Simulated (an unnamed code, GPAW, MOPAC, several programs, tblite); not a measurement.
**What each method gives for SnO (honeycomb monolayer)**

A free-standing honeycomb monolayer of SnO, relaxed with r2SCAN in the unnamed code, was computed with several methods. The sheet's in-plane cell has a = 3.302 Å, b = 3.302 Å (γ = 120.0°), and its outermost atoms lie 1.00 Å apart along the normal. Sn has 3 O at 2.15 Å; O has 3 Sn at 2.15 Å. These are computed values for a spin-unpolarised cell that may be hypothetical; none is a measurement.

```
CELL_PARAMETERS angstrom
3.30224 0.00000 0.00000
-1.65112 2.85983 0.00000
0.00000 0.00000 25.80296
ATOMIC_POSITIONS crystal
Sn 0.33333 0.66667 0.29849
O 0.66667 0.33333 0.33709
```
Periodic in the plane only; c spans the vacuum.

Gaps and times are for a single point on this cell. Times are rough, from shared hosts (Arm Neoverse V2), and each method has its own mesh and cell size. PM6 (MOPAC), PM7 (MOPAC), GFN1-xTB (tblite), GFN2-xTB (tblite) treat a cluster of cells at its zone centre, which samples few k points: where these miss a band edge, the gap comes out too large for that reason alone. Gaps from k meshes are read at a limited set of points (mesh, symmetry points, PBE's band edges), so each method's own least gap may be somewhat smaller. xTB and the PM methods were fitted mostly to molecules, and can miss a solid's gap by electronvolts. Minimal bases can be far off for gaps. GLLB-SC's gap includes the derivative discontinuity. d marks a direct gap, i an indirect one (no mark: not told apart).

```tsv
method	kind	gap (eV)	atoms computed	processor time
PM7 (MOPAC)	semi-empirical	8.47	18	-
PM6 (MOPAC)	semi-empirical	6.76	18	-
GFN1-xTB (tblite)	tight binding	3.84	18	-
GFN2-xTB (tblite)	tight binding	2.97	18	-
light PBE (260 eV and a coarse mesh)	light plane-wave	1.63 i	2	2.1 s
PBE/single zeta (GPAW)	small basis	1.85 i	2	-
PBE	semilocal	1.63 i	2	7 s
GLLB-SC (GPAW)	model potential	2.65	2	-
r2SCAN	semilocal	1.88 i	2	20 s
```

Against r2SCAN (1.88 eV) and with closed or daggered gaps left aside, the nearest gap at the points sampled is that of PBE/single zeta (GPAW) (-0.03 eV) and the farthest that of PM7 (MOPAC) (+6.59 eV). r2SCAN is only a yardstick of convenience: semilocal gaps usually lie below measured ones, which GLLB-SC and hybrids aim to mend.

Spin-orbit coupling is left out, which matters wherever the heavy atoms make up the band edges.
